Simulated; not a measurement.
**Eu$_{2}$Sn$_{2}$Mo, a cell with a point defect**

```yaml
crystal:
  lattice:
    - [4.15785, 0.00889, -0.02065]
    - [0.00889, 4.17684, 0.01589]
    - [-0.04236, 0.03259, 8.58527]
  atoms:
    - { symbol: Eu, position: [0.23834, 0.31808, 0.67820] }
    - { symbol: Eu, position: [0.79748, 0.79101, 0.31399] }
    - { symbol: Sn, position: [0.16647, 0.29344, 0.02975] }
    - { symbol: Sn, position: [0.76524, 0.80136, 0.95637] }
    - { symbol: Mo, position: [0.23704, 0.27696, 0.33920] }
```

Single point with PBE, collinear spin. Cutoff 420 eV, PAW datasets, 4×4×2 (shifted by 0.5, 0, 0.5 steps) k mesh, cold filling (width 0.1178 eV).

Magnetic state (reached from a saved solution, and it need not be the lowest): Eu1 down, Eu2 up, Mo5 down.

Forces: The largest is on Sn4: 2.80 eV/Å, components (-1.77, -0.12, -2.16). It makes 127° with the line to a nearest neighbour, Sn3 at 2.73 Å.
Electronic structure: It is a metal, with about 18 states/eV a cell as the mean within 0.25 eV of the Fermi level, mostly Eu f (68 %) and Mo d (14 %).
Formation energy: 0.56 eV an atom against the elements' usual phases (free molecules for gases, crystals otherwise, with no correction for O₂ or N₂), so at this geometry it isn't bound against them. Relaxing would lower it.
Stress: The pressure is 2.1 GPa (compression positive), so with the atoms held at these fractions the cell would first expand; the forces are large, so a full relaxation may end otherwise. The principal stresses -0.2, 2.2, 4.3 GPa differ, so its shape would change too.
Contacts: Sn–Mo at 2.67 Å: least valence density 0.43 e/Å³ and ELF 0.45 there. Sn–Sn at 2.73 Å: least valence density 0.37 e/Å³ and ELF 0.49 there. Eu–Mo at 2.75 Å: least valence density 0.34 e/Å³ and ELF 0.20 there. These are pseudo-fields; inside the PAW spheres they differ from the all-electron ones.

Origin: a cell with a point defect, so it need not be a known compound. Caveats: the k mesh is coarse if the cell is a metal; atoms or cell far from equilibrium; f shells without a U or exact exchange are poorly placed.

The run behind this (5 atoms in its input) took 50 s of wall time on one thread (processor not recorded). The program was a development build.
